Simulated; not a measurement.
## All-electron DFT: H2Pt

System: generated H2Pt built from the CdI2 structure and then distorted, one atom being moved towards a neighbour.

Method: development build, DFT, PBE, all-electron full-potential LAPW, scalar-relativistic, point nucleus. Occupations are Fermi–Dirac at 0.15 eV on a coarse k-mesh, 3×3×2 (shift 0.0, 0.0, 0.5 mesh steps); the results hold for that mesh. In metals such a mesh can move stress, forces and moments by their own size. The run is spin-unpolarised.

Extended XYZ with forces in eV/Å (energy in eV, pressure in GPa):

```xyz
3
Lattice="2.7760 0.0259 0.0621 -1.3655 2.3966 -0.0304 0.1014 0.0013 4.4479" Properties=species:S:1:pos:R:3:forces:R:3 pbc="T T T" free_energy=-501091.2482 pressure=12.15
Pt   -0.2344    1.5685    2.9212    2.4291    1.3312   -3.6365
H     0.1212    3.3820    3.7628   -2.5838   -1.4443    2.0287
H     1.3083    2.4388    6.1175    0.1547    0.1131    1.6078
```

Stress tensor (GPa, compression positive):
```
 23.55   4.73 -12.51
  4.73  15.31  -7.98
-12.51  -7.98  -2.42
```

Q: Now r2SCAN by all-electron PAW datasets generated for the cell without frozen cores, scalar-relativistic, point nucleus at the same geometry. How do the results move?

A: Against PBE, the pressure drops by 3.33 GPa to 8.82 GPa, and the forces move by 0.158 eV/Å (r.m.s. over the atoms).

```
atom  Fx (eV/Å)  Fy (eV/Å)  Fz (eV/Å)
 Pt1      2.319      1.260     -3.630
  H2     -2.477     -1.377      1.880
  H3      0.158      0.117      1.750
```

Q: The same cell and mesh under LDA (PW92) by all-electron full-potential LAPW, scalar-relativistic, point nucleus: what changes?

A: Relative to PBE, the pressure drops by 7.40 GPa to 4.75 GPa, and the forces move by 0.071 eV/Å (r.m.s. over the atoms).

Forces in eV/Å:
```
Pt1   2.469  1.354 -3.615
H2   -2.633 -1.468  1.949
H3    0.164  0.114  1.666
```
